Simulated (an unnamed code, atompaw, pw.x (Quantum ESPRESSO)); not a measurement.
## From atom to crystal: PAW (atompaw) potential for molybdenum (Mo)

atompaw 4.2.0.5 input, output lines left out:

```
Mo 42
GGA-PBESOL scalarrelativistic loggrid 1500 logderivrange -2 5 176
5 5 4 0 0 0
5 0 1
5 1 0
4 2 5
0 0 0
c
c
c
c
v
c
c
c
v
c
v
2
3.00 2.80 2.70 2.75
y
1.5
n
y
1.1
n
y
0.15
n
custom polynom vanderbiltortho gaussian
bessel
3.00
3.00
3.00
3.00
3.00
3.00
```

Crystal test: bcc Mo in pw.x 7.5, no spin, 15³ k-points, Fermi–Dirac smearing 0.01 Ry, cutoffs 40/400 Ry. The lattice is a test structure that the element need not adopt, and mesh and smearing are coarse.

pw.x input:

```
&control
  calculation='scf', prefix='x', pseudo_dir='./', outdir='./tmp', tstress=.true., disk_io='low'
/
&system
  ibrav=0, nat=1, ntyp=1, ecutwfc=40, ecutrho=400, nbnd=10,
  occupations='smearing', smearing='fd', degauss=0.01
/
&electrons
  conv_thr=1e-09, mixing_beta=0.4, electron_maxstep=70
/
ATOMIC_SPECIES
Mo 1.0 Mo.UPF
CELL_PARAMETERS angstrom
  -1.56482481 1.56482481 1.56482481
  1.56482481 -1.56482481 1.56482481
  1.56482481 1.56482481 -1.56482481
ATOMIC_POSITIONS crystal
Mo 0.0000 0.0000 0.0000
K_POINTS automatic
15 15 15 0 0 0
```

```bash
pw.x < Mo.scf.in > Mo.scf.out
```

Question: How does the run end?

Answer: It converges; the pressure is 8.50 GPa against 0.24 GPa from all-electron LAPW. The largest radius (3.00 bohr) exceeds half the bond length (2.56 bohr), so the spheres overlap, which is one possible source of error among others. This is a poor potential for the solid. The log shows:

```
     unit-cell volume          =     103.4317 (a.u.)^3
     number of electrons       =         6.00
     number of Kohn-Sham states=           10
     kinetic-energy cutoff     =      40.0000  Ry
     charge density cutoff     =     400.0000  Ry
     scf convergence threshold =      1.0E-09
     Exchange-correlation= SLA PW PSX PSC
     number of k points=   120  Fermi-Dirac smearing, width (Ry)=  0.0100
     iteration #  1     ecut=    40.00 Ry     beta= 0.40
     total energy              =    -252.65284977 Ry
     estimated scf accuracy    <       0.16186587 Ry
     iteration #  2     ecut=    40.00 Ry     beta= 0.40
     total energy              =    -252.65410530 Ry
     estimated scf accuracy    <       0.02226360 Ry
     iteration #  3     ecut=    40.00 Ry     beta= 0.40
     total energy              =    -252.65617683 Ry
     estimated scf accuracy    <       0.00013922 Ry
     iteration #  4     ecut=    40.00 Ry     beta= 0.40
     total energy              =    -252.65624411 Ry
     estimated scf accuracy    <       0.00000158 Ry
     iteration #  5     ecut=    40.00 Ry     beta= 0.40
     total energy              =    -252.65624512 Ry
     estimated scf accuracy    <       0.00000015 Ry
     iteration #  6     ecut=    40.00 Ry     beta= 0.40
     total energy              =    -252.65624522 Ry
     estimated scf accuracy    <          7.6E-09 Ry
     iteration #  7     ecut=    40.00 Ry     beta= 0.40
     the Fermi energy is    13.8769 ev
!    total energy              =    -252.65624522 Ry
     estimated scf accuracy    <          2.2E-10 Ry
     smearing contrib. (-TS)   =      -0.00291003 Ry
     The total energy is F=E-TS. E is the sum of the following terms:
     one-electron contribution =      12.30264784 Ry
     hartree contribution      =       0.83018359 Ry
     xc contribution           =      -5.14922212 Ry
     ewald contribution        =     -22.15224931 Ry
     one-center paw contrib.   =    -238.48469518 Ry
     convergence has been achieved in   7 iterations
          total   stress  (Ry/bohr**3)                   (kbar)     P=       85.02
```

Cost: one of the runs behind this, made with atompaw, needed 3.8 s on one thread of Intel Xeon 6975P-C. The command was `atompaw < Mo.input > Mo.log`. The host was shared with other jobs.
